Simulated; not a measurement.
Level of theory: DFT PBE, scalar-relativistic, plane waves, PAW. All cells share a 420 eV cutoff and Γ-centred k meshes spaced about 0.3 Å⁻¹ or finer (0.25 for metals, 2π included). No spin polarisation.

Structures of SrCl2, relaxed with PBE:

A.

```cif
data_structure
_symmetry_space_group_name_H-M 'Fm-3m'
_symmetry_Int_Tables_number 225
_cell_length_a 7.0393
_cell_length_b 7.0393
_cell_length_c 7.0393
_cell_angle_alpha 90.000
_cell_angle_beta 90.000
_cell_angle_gamma 90.000
_cell_volume 348.81
loop_
_atom_site_label
_atom_site_type_symbol
_atom_site_symmetry_multiplicity
_atom_site_Wyckoff_symbol
_atom_site_fract_x
_atom_site_fract_y
_atom_site_fract_z
_atom_site_occupancy
Sr1 Sr 4 b 0.50000 0.00000 0.00000 1
Cl1 Cl 8 c 0.25000 0.75000 0.75000 1
```

B.

```cif
data_structure
_symmetry_space_group_name_H-M 'I4_1/amd:1'
_symmetry_Int_Tables_number 141
_cell_length_a 5.6932
_cell_length_b 5.6932
_cell_length_c 14.1378
_cell_angle_alpha 90.000
_cell_angle_beta 90.000
_cell_angle_gamma 90.000
_cell_volume 458.24
loop_
_atom_site_label
_atom_site_type_symbol
_atom_site_symmetry_multiplicity
_atom_site_Wyckoff_symbol
_atom_site_fract_x
_atom_site_fract_y
_atom_site_fract_z
_atom_site_occupancy
Sr1 Sr 4 b 0.50000 0.00000 0.25000 1
Cl1 Cl 8 e 0.50000 0.00000 0.45708 1
```

C.

```cif
data_structure
_symmetry_space_group_name_H-M 'Pnnm'
_symmetry_Int_Tables_number 58
_cell_length_a 6.7599
_cell_length_b 6.7647
_cell_length_c 4.4989
_cell_angle_alpha 90.000
_cell_angle_beta 90.000
_cell_angle_gamma 90.000
_cell_volume 205.73
loop_
_atom_site_label
_atom_site_type_symbol
_atom_site_symmetry_multiplicity
_atom_site_Wyckoff_symbol
_atom_site_fract_x
_atom_site_fract_y
_atom_site_fract_z
_atom_site_occupancy
Sr1 Sr 2 a 0.50000 0.50000 0.50000 1
Cl1 Cl 4 g 0.80106 0.19044 0.50000 1
```

With PBE the energies per atom relative to A are: B +33 meV, C +21 meV.

Problem. Does r2SCAN, as single points on these cells at 500 eV, keep the order?

Solution. The order stays A < C < B.

```tsv
cell	group	coarse PBE screen (meV/atom, to 10)	PBE, fine mesh (meV/atom)	r2SCAN at the PBE cell (meV/atom)	r2SCAN pressure (GPa)	gap PBE (eV)	gap r2SCAN (eV)
A	Fm-3m	0	0	0	-0.7	5.24	5.87
B	I4_1/amd	40	33	73	-0.4	5.45	6.12
C	Pnnm	20	21	50	-0.6	5.26	5.90
```

Energies count from A, gaps are read on the mesh, and pressure is positive in compression.

Kohn–Sham gaps at this level usually fall short of measured ones. With atoms moved at random, A, B and C came back.

Wall times, where recorded: r2SCAN single point (3 runs, 3 to 6 atoms), 5.2 to 33 s each on one thread; PBE phonon run, 29 s on 3 threads; PBE cell relaxation (3 runs, 3 to 6 atoms), 3.8 s to 2 min each on one thread. They ran on Arm Neoverse V1. Launch command of the longest: `dft run input.yaml --threads 1 --pin off --max-ram 2560MiB --backend cpu --events-out ev --progress --plain --runs-dir out`. This isn't a like-for-like benchmark. The hosts were shared with other jobs. The program was a development build.
